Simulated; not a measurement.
Relaxing manganese (fcc)

Level of theory: DFT, r2SCAN, plane waves (500 eV) with PAW, scalar-relativistic. The PAW files were generated under PBE, with cores re-solved for the functional.

k-point mesh 15×15×15, Fermi-Dirac smearing 0.1 eV, no spin polarisation. Cell and atoms relax.

Starting structure:

```yaml
crystal:
  lattice:
    - [0.0, 1.8043883278, 1.8043883278]
    - [1.8043883278, 0.0, 1.8043883278]
    - [1.8043883278, 1.8043883278, 0.0]
  atoms:
    - { symbol: Mn, position: [0.0, 0.0, 0.0] }
hamiltonian:
  xc: r2scan
  pseudopotentials:
    kind: paw
    paw:
      Mn: "pseudopotentials/Mn.paw"
basis:
  ecutwfc: 500
  fft_grid_basis: typed
kpoints:
  mp_grid: { grid: [15, 15, 15], shift: [0, 0, 0] }
magnetization:
  spin_polarized: false
scf:
  occupations: { method: fermi_dirac, width: 0.1 }
relax:
  max_steps: 60
  f_tol: 0.01
  cell: {}
```

Q: What cell does the relaxation end in?

A: Fm-3m with a = 3.472 Å; 10.46 Å³ per atom against 11.75 at the start (-11.0 %).

Q: How much energy does the relaxation gain?

A: 123.4 meV per atom.

Spin polarisation is off here; a magnetic state may lie lower.

Time and hardware: the r2SCAN relaxation behind this took 18 s (wall time) on one thread of Intel Xeon Platinum 8259CL (Skylake/Cascade Lake). Command: `dft run input.yaml --threads 1 --pin off --max-ram 3584MiB --backend cpu --events-out ev --progress --plain --runs-dir out`. The host was shared, and the program was a development build.
